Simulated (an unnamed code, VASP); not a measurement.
## B9HN9: VASP beside the unnamed code

```
B N H
1.0
     7.53000    0.00000    0.00000
    -3.76500    6.52117    0.00000
     0.00000    0.00000   11.00000
B N H
9 9 1
Direct
  0.00157 0.00326 0.08717
  0.00157 0.33742 0.08717
  0.00184 0.67048 0.08453
  0.33490 0.00327 0.08717
  0.33517 0.33714 0.10506
  0.33490 0.67075 0.08717
  0.66851 0.00381 0.08858
  0.66906 0.33742 0.08717
  0.66905 0.67075 0.08717
  0.22294 0.11267 0.08860
  0.22294 0.44938 0.08861
  0.22398 0.78154 0.08470
  0.55735 0.11497 0.08861
  0.55965 0.44938 0.08861
  0.55735 0.78149 0.08862
  0.89082 0.11497 0.08861
  0.89077 0.44835 0.08470
  0.89077 0.78154 0.08470
  0.33517 0.33713 0.23760
```

Alike in both runs: functional r2SCAN; k mesh 2 × 2 × 1; occupations gaussian, width 0.05 eV; collinear spin.

The unnamed code relaxed the structure, and its values are those at the end. VASP's run is a single point on that final structure, the one shown.

```csv
,VASP,unnamed code
version,VASP 6.6.1,unnamed code
potentials or method,"VASP PAW PBE potentials, release 64 (B, N, H)","scalar-relativistic, plane waves, PAW"
plane-wave cutoff (eV),520,500
valence electrons in the cell,73,73
```

The unnamed code gave:

```
rms of the force components (eV/Å)                            : 0.002
net moment per atom (μB)                                      : 0.05
size of the moment on the site where the two differ most (μB) : 0.32
```

Q: Estimate VASP's values.

A: rms of the force components (eV/Å): 0.004; net moment per atom (μB): 0.05; size of the moment on the site where the two differ most (μB): 0.28.

Site moments also hang on the region over which each program counts them. The functional is the same, so the differences come from potentials, cutoffs and numerics.

Caveats: the k mesh is coarse (spacing up to 0.48 Å⁻¹), so the values aren't converged; the PAW data sets were made with another functional, which shifts forces and pressure a little (VASP). r2SCAN opens gaps a little over a GGA but as a rule still falls short of measured ones.

Time and hardware:

|  | VASP | unnamed code |
| --- | --- | --- |
| wall time | not given | 7.7 min |
| run on | 1 core | 2 threads |
| processor | Intel Xeon Platinum 8488C (Sapphire Rapids) | not recorded |
| launch command | `mpirun -np 1 vasp_std > vasp.out` | `dft run input.yaml --threads 2 --pin off --max-ram 5120MiB --backend cpu --events-out ev --progress --plain --runs-dir out` |

Each run was timed once on a shared host, so it is rough. The unnamed code's time covers its whole relaxation, of 7 steps. The unnamed code was a development build.
